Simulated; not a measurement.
Method: DFT PBE, scalar-relativistic, plane waves, PAW. All cells share a 420 eV cutoff and Γ-centred k meshes spaced about 0.3 Å⁻¹ or finer (0.25 for metals, 2π included). No spin polarisation in the final relaxations.

All energies are static (0 K, no zero-point motion). All come from trial cells, and lower structures may exist.

**Question.** Order these relaxed structures of TaC6N by energy, lowest first, with the energy over the lowest of them.
1.

Space group P3m1 (No. 156). a = 2.612 Å, b = 2.612 Å, c = 14.996 Å, α = 90.00°, β = 90.00°, γ = 120.00°
```csv
atom,site,symmetry,x,y,z
Ta,1a,3m.,0.0000,0.0000,0.9917
C,1b,3m.,0.3333,0.6667,0.8464
C,1c,3m.,0.6667,0.3333,0.8465
C,1b,3m.,0.3333,0.6667,0.5792
C,1a,3m.,0.0000,0.0000,0.5792
C,1a,3m.,0.0000,0.0000,0.2950
C,1c,3m.,0.6667,0.3333,0.2950
N,1b,3m.,0.3333,0.6667,0.0751
```

2.

Space group P-3m1 (No. 164). a = 2.592 Å, b = 2.592 Å, c = 33.541 Å, α = 90.00°, β = 90.00°, γ = 120.00°
```json
{"atom": "Ta", "site": "2d", "symmetry": "3m.", "x": "0.6667", "y": "0.3333", "z": "0.9586"}
{"atom": "C", "site": "2c", "symmetry": "3m.", "x": "0.0000", "y": "0.0000", "z": "0.5627"}
{"atom": "C", "site": "2d", "symmetry": "3m.", "x": "0.6667", "y": "0.3333", "z": "0.5627"}
{"atom": "C", "site": "2d", "symmetry": "3m.", "x": "0.6667", "y": "0.3333", "z": "0.6882"}
{"atom": "C", "site": "2d", "symmetry": "3m.", "x": "0.3333", "y": "0.6667", "z": "0.6882"}
{"atom": "C", "site": "2c", "symmetry": "3m.", "x": "0.0000", "y": "0.0000", "z": "0.1833"}
{"atom": "C", "site": "2d", "symmetry": "3m.", "x": "0.3333", "y": "0.6667", "z": "0.1833"}
{"atom": "N", "site": "2c", "symmetry": "3m.", "x": "0.0000", "y": "0.0000", "z": "0.9207"}
```

3.

Space group P6mm (No. 183). a = 4.296 Å, b = 4.296 Å, c = 6.627 Å, α = 90.00°, β = 90.00°, γ = 120.00°
```json
{"atom": "Ta", "site": "1a", "symmetry": "6mm", "x": "0.0000", "y": "0.0000", "z": "0.3086"}
{"atom": "C", "site": "6d", "symmetry": "..m", "x": "0.6673", "y": "0.6673", "z": "0.9995"}
{"atom": "N", "site": "1a", "symmetry": "6mm", "x": "0.0000", "y": "0.0000", "z": "0.5693"}
```

**Answer.** 2 (0 meV/atom), 1 (82 meV/atom), 3 (155 meV/atom). Forms: 2 P-3m1; 1 P3m1; 3 P6mm. Counting C or N atoms around Ta (for each partner element, those within 1.25 times its shortest distance or 1.15 times the sum of covalent radii, where it is the nearest in units of that sum or under 1.3; a plus sign parts groups by distance over the sum of covalent radii): cell 2 has Ta 3; cell 1 has Ta 3+6; cell 3 has Ta 1+6. Cell 2 holds C–C nets (shortest 1.50 Å); cell 1 holds C–C nets (shortest 1.51 Å); cell 3 holds C–C nets (shortest 1.43 Å). Even the lowest lies +0.46 eV/atom against the elements.

No dispersion correction is applied, so the spacing and binding between layers, chains or molecules are poorly described (P-3m1, P3m1, P6mm), and this can change margins and order among such cells. Spin–orbit coupling, which can matter for Ta, is left out. With atoms moved at random, P3m1 (by 40 meV/atom) fell into a lower structure. The P-3m1 cell has imaginary phonons, to 26i cm⁻¹ on its k mesh, which in a cell without a gap can be an artefact. Without a clear test, and held by symmetry: P6mm. Some candidate types were left out of the draw beforehand, so a known form may be missing.

Time and hardware: 6 of the runs behind this (PBE cell relaxation; inputs of 8 to 16 atoms) needed 30 s to 2.2 min of wall time each (median 59 s), on one thread of Intel Xeon Platinum 8488C (Sapphire Rapids). Launch command: `dft run input.yaml --threads 1 --pin off --max-ram 2560MiB --backend cpu --events-out ev --progress --plain --runs-dir out`. The hosts were shared, so the times are rough. The program was a development build.
